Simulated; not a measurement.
Ti: the change of energy above lowest point and pressure with volume per atom

Results calculated with a development build, not measured. Equation of state of a cubic crystal from periodic Kohn-Sham density functional theory without spin; pressure corrected for the finite basis.

Cell of the first row (space group Fm-3m, No. 225):
```
CELL_PARAMETERS angstrom
0.00000 2.01460 2.01460
2.01460 0.00000 2.01460
2.01460 2.01460 0.00000
ATOMIC_POSITIONS crystal
Ti 0.00000 0.00000 0.00000
```

Settings of every row: formula Ti; structure type fcc; functional PBE; spin treatment none; k mesh 16x16x16; occupation method fermi-dirac; occupation width 0.061225619 eV; wave cutoff 420 eV; datasets soft-1 PAW; density cutoff ratio 4.

Limits: a cubic model structure, not a phase known at ambient conditions; modest k-mesh, values are not fully converged in k.

```csv
row,volume per atom (Å³),energy above lowest point (meV/atom),pressure (GPa)
1,16.353,22.9,7.374
2,16.701,9.85,4.688
3,17.048,2.37,2.232
4,17.396,0,-0.013
5,17.744,?,?
6,18.092,8.85,-3.945
7,18.44,19.3,-5.661
```

Question: what energy above lowest point and pressure should row 5 give?

Worked fit of energy above lowest point. Take u = (V_r/V)^(2/3) − 1 with V_r = 17.222 Å³ an atom, which is twice the finite (Eulerian) strain; such expansions in the strain, on which the Birch-Murnaghan equation of state is built, carry the rest volume and the bulk modulus. The shown rows have u = 0.03512, 0.02069, 0.00679, -0.00668, -0.03232, -0.04453. Least squares give energy above lowest point = 0.58 + 175.32 × u + 13226.7 × u² − 3417 × u³ meV/atom; a parabola predicts inner rows, each left out in turn, worse (root mean square 0.064 against 0.015 meV/atom). The rows lie off it by 0.00, 0.01, -0.01, 0.00, 0.00, 0.00. Its lowest point lies at u = -0.0066, or V = 17.39 Å³ an atom, and the curvature there gives the bulk modulus at fixed shape and fractions, B = (4/9)(1 + u)² E″(u)/V = 107 GPa. The withheld row has u = -0.01971, so the fit gives 0.58 + 175.32 × (-0.01971) + 13226.7 × (-0.01971)² − 3417 × (-0.01971)³ = 2.29 meV/atom.

The calculation gave 2.29 meV/atom. The fit meets it to the printed digit.

Worked fit of pressure. Take u = (V_r/V)^(2/3) − 1 with V_r = 17.222 Å³ an atom, which is twice the finite (Eulerian) strain; such expansions in the strain, on which the Birch-Murnaghan equation of state is built, carry the rest volume and the bulk modulus. The shown rows have u = 0.03512, 0.02069, 0.00679, -0.00668, -0.03232, -0.04453. Least squares give pressure = 1.0856 + 166.894 × u + 346.2 × u² GPa; a straight line predicts inner rows, each left out in turn, worse (root mean square 0.22 against 0.0028 GPa). The rows lie off it by 0.000, 0.001, -0.003, 0.001, 0.002, -0.001. The pressure vanishes at u = -0.0066, or V = 17.39 Å³ an atom, and there the bulk modulus at fixed shape and fractions is B = −V dP/dV = (2/3)(1 + u) dP/du = 108 GPa. The withheld row has u = -0.01971, so the fit gives 1.0856 + 166.894 × (-0.01971) + 346.2 × (-0.01971)² = -2.069 GPa.

The calculation gave -2.067 GPa. The fit lies 0.002 GPa (0.015 % of the column's range) below it; its largest miss of a shown row is 0.003 GPa.
